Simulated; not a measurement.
An input:

```yaml
crystal:
  lattice:
    - [-2.1382925318, 1.7622888531, 1.573916067]
    - [1.7622888531, -2.1382925318, 1.573916067]
    - [3.9920723608, 3.9920723608, -2.2625674932]
  atoms:
    - { symbol: Li, position: [0.9570948851, 0.0429051149, 0.0] }
    - { symbol: Li, position: [0.7929051149, 0.2070948851, 0.5] }
hamiltonian:
  xc: revpbe
  pseudopotentials:
    kind: paw
    paw:
      Li: "pseudopotentials/Li.paw"
basis:
  ecutwfc: 420
  fft_grid_basis: typed
kpoints:
  mp_grid: { grid: [15, 15, 7], shift: [0, 0, 0] }
magnetization:
  spin_polarized: false
scf:
  occupations: { method: fermi_dirac, width: 0.1 }
  lower_state_search: "off"
output:
  stress: true
```

and its output:

```
Engine: dft, x86_64-unknown-linux-gnu
Pseudopotentials: kind: paw
Pseudopotential: Li, paw, valence charge 3, recommended cutoff 420 eV (normal) 
Functional definition: revPBE
  parameter kappa = 1.245
  parameter beta = 0.06672455060314922
  exchange = pbe_x(kappa = kappa, mu = beta*pi^2/3)
  correlation = pbe_c(beta = beta)
Crystal: 2 atoms, lattice volume = 45.698 Å³
Basis set: ecut = 420 eV, 909 PW (Γ)
Bands: 7, of which v1, the nominal top of the filled ones, is band 3 counted from 1 (2 counted from 0)
Symmetry: 4 space group operations
Space group: C2/c (ITA 15), of the structure as read, at distance tolerance 3.6e-5 Å
k-points: 424 of 1575
Non-local potential: Li, projectors of the file, l = 0: 3, l = 1: 2, l = 2: 1
PAW form: soft (Blöchl's): semilocal exchange-correlation on the pseudo side does not see the compensation charge
PAW one-centre angular grid: Li, 110 points (default); XC on 64 Gauss nodes
Initial density: superposition of atomic densities (neutral atoms: chi_scale 0, normalization atom), corrected by the library's trained network
Initial wavefunctions: pseudopotential atomic-orbital guess
Functional: x = revpbe(κ = 1.245, μ = 0.2195149727645171), c = pbe(β = 0.06672455060314922)
SCF iter   1: F=—  HF=-410.525951 eV  |F-HF|=—  |Δ(HF+E_count)|=         —  Δρ=1.09e-3  dr2=2.14e-4  ethr=1.77e-3  ⟨swp⟩=4.0  Hψ=20255  notcnv=0
SCF iter   2: F=—  HF=-410.525518 eV  |F-HF|=—  |Δ(HF+E_count)|=   4.33e-4  Δρ=5.42e-4  dr2=7.11e-5  ethr=3.56e-6  ⟨swp⟩=2.1  Hψ=7320  notcnv=0
SCF iter   3: F=—  HF=-410.525473 eV  |F-HF|=—  |Δ(HF+E_count)|=   4.54e-5  Δρ=7.27e-5  dr2=2.85e-6  ethr=1.19e-6  ⟨swp⟩=2.0  Hψ=3816  notcnv=0
iter 4 did not close the SCF: its close was put off for the readings that it lacked (scf_convergence_deferred on its scf_iter line)
SCF iter   4: F=-410.525474 eV  HF=-410.525474 eV  |F-HF|=8.68e-10  |Δ(HF+E_count)|=   1.46e-6  Δρ=1.84e-6  dr2=1.81e-9  ethr=4.75e-8  ⟨swp⟩=1.1  Hψ=3044  notcnv=0
iter 5 did not close the SCF: its close was put off for the readings that it lacked (scf_convergence_deferred on its scf_iter line)
SCF iter   5: F=-410.525474 eV  HF=-410.525474 eV  |F-HF|=2.48e-11  |Δ(HF+E_count)|=  3.70e-10  Δρ=3.95e-7  dr2=8.57e-11  ethr=3.02e-11  ⟨swp⟩=2.6  Hψ=4420  notcnv=0
SCF iter   6: F=-410.525474 eV  HF=-410.525474 eV  |F-HF|=3.41e-13  |Δ(HF+E_count)|=  2.98e-11  Δρ=2.21e-8  dr2=2.49e-13  ethr=1.43e-12  ⟨swp⟩=1.0  Hψ=7659  notcnv=0
SCF 1 converged in 6 iterations: F = -410.525474 eV  dr2 = 2.49e-13
SCF converged after 6 iterations
Free energy (F): -410.525474 eV
Harris-Foulkes:  -410.525474 eV  (|F-HF|=3.41e-13)
Internal energy: -410.491463 eV  (E = F + TS)
E sigma→0 (E₀):  -410.508469 eV
Entropy (-TS):   -0.034011 eV (-17.005 meV/atom)
Fermi energy:    0.717302 eV
--- Per-component energies (eV) ---
  E_band       = -185.692004
  E_kinetic    = 41.650484
  E_local      = -271.678396  (includes V_loc(G=0)·N_el)
  E_nonlocal   = -66.649108
  E_hartree    = 80.907996
  E_xc         = -19.925545
  E_vxc        = -25.468875  (∫ρ·V_xc dr)
  E_paw        = -42.892382  (= ΣΔE_a)
  E_vpaw       = -25.362139  (= ΣTr[D̂ρ^β])
  E_aug_tail   = 0.000040  (compensation charges beyond the density's cutoff)
  E_ewald      = -131.904552
  E_smearing   = -0.034011  (= −TS)
  E_closure    = 0.000000  (closes the sum)
  Σ components = -410.525474   (vs F -410.525474, Δ=0.00e0)
--- Stress (GPa, compression-positive) ---
       -0.853193       0.068941      -0.005481
        0.068941      -0.853193      -0.005481
       -0.005481      -0.005481      -0.919294
  P = ⅓ Tr σ = -0.8752 GPa (-8.752 kbar)
```

Launched by

```sh
dft run input.yaml --threads 2 --pin off --max-ram 5120MiB --backend cpu --events-out ev --progress --plain --runs-dir out
```

On 2 threads of Intel(R) Xeon(R) 6975P-C (Granite Rapids) (shared host) this took about 1.8 s of wall time and 3.4 s of CPU time.
